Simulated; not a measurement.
Zincblende alloy of GaP and GaN (2 of 32 P sites exchanged), 64 atoms

PAW, plane waves. PBEsol relaxation of volume and atoms (shape held) at the single k point (¼, ¼, ¼) without its symmetry partners; single points on the relaxed atoms at the single k point (¼, ¼, ¼) without its symmetry partners, onto which points of the small cell's zone fold. Arrangement: unlike neighbours preferred. No spin–orbit coupling unless named.

Relaxed structure:

```
CELL_PARAMETERS angstrom
10.75531 0.00000 0.00000
0.00000 10.75531 0.00000
0.00000 0.00000 10.75531
ATOMIC_POSITIONS crystal
Ga 0.00288 0.99814 0.99964
Ga 0.99986 0.00262 0.49744
Ga 0.98487 0.48390 0.01584
Ga 0.00281 0.50055 0.50134
Ga 0.50279 0.00123 0.00060
Ga 0.49986 0.99737 0.50274
Ga 0.48486 0.51579 0.98399
Ga 0.50287 0.49953 0.49822
Ga 0.24950 0.25019 0.99981
Ga 0.24838 0.25237 0.49983
Ga 0.26354 0.73185 0.98454
Ga 0.25015 0.75011 0.50051
Ga 0.76357 0.26775 0.01532
Ga 0.75006 0.24980 0.49922
Ga 0.74929 0.74924 0.00008
Ga 0.74803 0.74713 0.50029
Ga 0.24803 0.00016 0.24722
Ga 0.25005 0.99912 0.74987
Ga 0.24928 0.49999 0.24934
Ga 0.26359 0.51523 0.76786
Ga 0.75012 0.00041 0.25020
Ga 0.74837 0.99972 0.75247
Ga 0.76354 0.48442 0.23194
Ga 0.74945 0.49972 0.75028
Ga 0.98379 0.26600 0.23385
Ga 0.00272 0.25281 0.75096
Ga 0.00278 0.74890 0.24716
Ga 0.00029 0.74734 0.75279
Ga 0.50026 0.25268 0.24742
Ga 0.50273 0.25088 0.75291
Ga 0.50279 0.74707 0.24902
Ga 0.48376 0.73375 0.76611
P 0.12003 0.13002 0.12474
P 0.12504 0.12534 0.62513
P 0.12453 0.61964 0.11905
P 0.12998 0.62447 0.63022
P 0.62994 0.13011 0.12454
P 0.62506 0.12504 0.62545
P 0.62454 0.61897 0.11974
P 0.61998 0.62465 0.63009
P 0.37505 0.38009 0.11947
P 0.37551 0.37986 0.63019
P 0.37494 0.86948 0.12018
P 0.37527 0.86947 0.63017
P 0.87523 0.37526 0.62479
P 0.87515 0.87459 0.12441
P 0.87529 0.87430 0.62516
P 0.37527 0.12506 0.37440
P 0.37523 0.12468 0.87532
P 0.37515 0.62431 0.37468
P 0.87525 0.13007 0.36956
P 0.87552 0.13008 0.87996
P 0.87493 0.62009 0.36958
P 0.87504 0.61937 0.88016
P 0.12024 0.37449 0.36982
P 0.12476 0.38036 0.88024
P 0.12499 0.87470 0.37431
P 0.12993 0.86951 0.87555
P 0.62992 0.37544 0.36959
P 0.62474 0.38016 0.88047
P 0.62498 0.87423 0.37483
P 0.62023 0.86969 0.87458
N 0.87437 0.37522 0.12437
N 0.37436 0.62430 0.87533
```

**Question.** What are the mean bond lengths by pair (pairs within 1.2 times the sum of covalent radii, less contacts 15 % beyond the pair's median; cation–cation pairs of compounds aside; long ionic contacts are cut short by that bound)?

**Answer.** Ga–N 2.035 ± 0.002 Å (standard deviation, 8 bonds); Ga–P 2.351 ± 0.023 Å (standard deviation, 120 bonds).

**Question.** What gap lies between the top filled and the lowest empty level in the single points?

**Answer.** r²SCAN 2.05 eV (7.1 s on NVIDIA GB300). Away from Γ this isn't the crystal's band gap. An indirect band minimum needn't fold onto Γ of this cell; where it doesn't, these gaps are too wide.
